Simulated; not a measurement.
All cells: G0W0@PBE, plasmon-pole screening, hard PAW set made for 700 eV; response cutoff 200 eV, empty bands to 200 eV, primitive cells on a 4×4×4 mesh, the pole fitted at a frequency of each cell's own, no spin-orbit coupling. Band edges are those of the mesh. The mesh is coarse, the sums aren't at the basis limit and many cells are compressed or hypothetical, so the values aren't those of the ambient crystals.

Task: Order these cells by the electronic dielectric constant on this mesh, smallest first.
A.
```
CELL_PARAMETERS angstrom
0.00000 2.63000 2.63000
2.63000 0.00000 2.63000
2.63000 2.63000 0.00000
ATOMIC_POSITIONS crystal
K 0.00000 0.00000 0.00000
F 0.50000 0.50000 0.50000
```
B.
```cif
data_structure
_symmetry_space_group_name_H-M 'P 1'
_symmetry_Int_Tables_number 1
_cell_length_a 4.1436
_cell_length_b 4.1436
_cell_length_c 4.1436
_cell_angle_alpha 60.000
_cell_angle_beta 60.000
_cell_angle_gamma 60.000
_cell_volume 50.31
loop_
_atom_site_label
_atom_site_type_symbol
_atom_site_fract_x
_atom_site_fract_y
_atom_site_fract_z
_atom_site_occupancy
Bi1 Bi 0.00000 0.00000 0.00000 1
F1 F 0.25000 0.25000 0.25000 1
F2 F 0.50000 0.50000 0.50000 1
F3 F 0.75000 0.75000 0.75000 1
```
C.
```cif
data_structure
_symmetry_space_group_name_H-M 'P 1'
_symmetry_Int_Tables_number 1
_cell_length_a 3.4868
_cell_length_b 3.4868
_cell_length_c 3.4868
_cell_angle_alpha 60.000
_cell_angle_beta 60.000
_cell_angle_gamma 60.000
_cell_volume 29.98
loop_
_atom_site_label
_atom_site_type_symbol
_atom_site_fract_x
_atom_site_fract_y
_atom_site_fract_z
_atom_site_occupancy
Hf1 Hf 0.00000 0.00000 0.00000 1
O1 O 0.25000 0.25000 0.25000 1
O2 O 0.75000 0.75000 0.75000 1
```
D.
```xyz
2
Lattice="0.0000 1.7835 1.7835 1.7835 0.0000 1.7835 1.7835 1.7835 0.0000" Properties=species:S:1:pos:R:3 pbc="T T T"
C     0.0000    0.0000    0.0000
C     0.8918    0.8918    0.8918
```
E.
```
Na Cl
1.0
     0.00000    2.48160    2.48160
     2.48160    0.00000    2.48160
     2.48160    2.48160    0.00000
Na Cl
1 1
Direct
  0.00000 0.00000 0.00000
  0.50000 0.50000 0.50000
```

Result: A (1.9), E (2.8), B (4.6), C (5.1), D (7.0).

Model cells at fixed atoms, which needn't be the relaxed known crystals. Coarse meshes can put the dielectric constant off by a tenth and more.
